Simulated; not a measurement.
ZnF2: reading a single point

```
CELL_PARAMETERS angstrom
-0.01748 2.51301 2.46520
2.50882 0.05432 2.39340
2.53982 2.47220 0.02332
ATOMIC_POSITIONS crystal
Zn 0.00449 0.98138 0.00760
F 0.25280 0.25769 0.28264
F 0.76448 0.81056 0.69840
```

The numbers come from plane-wave PAW DFT: PBE, no spin polarisation, 420 eV, 6×6×6 (shifted by 0, 0, 0.5 steps) k points, fermi-dirac occupations (width 0.1 eV). Nothing was relaxed.

Is the cell too large or too small?

The pressure is 15.3 GPa (compression positive), so with the atoms held at these fractions the cell would first expand; the forces are large, so a full relaxation may end otherwise. The principal stresses 8.9, 17.0, 20.1 GPa differ, so its shape would change too.

Describe some of the short contacts.

Zn–F at 1.98 Å: least valence density 0.50 e/Å³ and ELF 0.15 there. F–F at 2.28 Å: least valence density 0.22 e/Å³ and ELF 0.05 there, a closed-shell (ionic or weak) contact. These are pseudo-fields; inside the PAW spheres they differ from the all-electron ones.

What is the character of the valence top and the conduction bottom?

Within 0.7 eV of the edges, the states project mainly on F p (76 %) and Zn d (23 %) below the gap and on Zn s (71 %) and F s (18 %) above it.

What is the formation energy?

-2.04 eV an atom against the elements' usual phases (free molecules for gases, crystals otherwise, with no correction for O₂ or N₂), so it is bound against them; other compounds may still compete. Relaxing would lower it.

What is the band gap?

The gap on the k mesh is 3.99 eV; the mesh may miss the band edges, so the true gap of this level can be smaller.

Which atom feels the largest force, and which way?

The largest is on F3: 1.61 eV/Å, components (0.43, 0.97, -1.21). It makes 152° with the line to a nearest neighbour, Zn1 at 1.98 Å, pointing away from it.

How is the charge shared?

Bader charges in e: Zn +1.49, F -0.74. In the mean Zn gives up most and F takes most.

Origin: a cell with some sites substituted, so it need not be a known compound. Caveats: an odd or shifted mesh can miss the band edges, so this level's true gap may be smaller; atoms or cell far from equilibrium.

Time and hardware: the run behind this (3 atoms in its input) took 12 s of wall time on 2 threads (processor not recorded). The program was a development build.
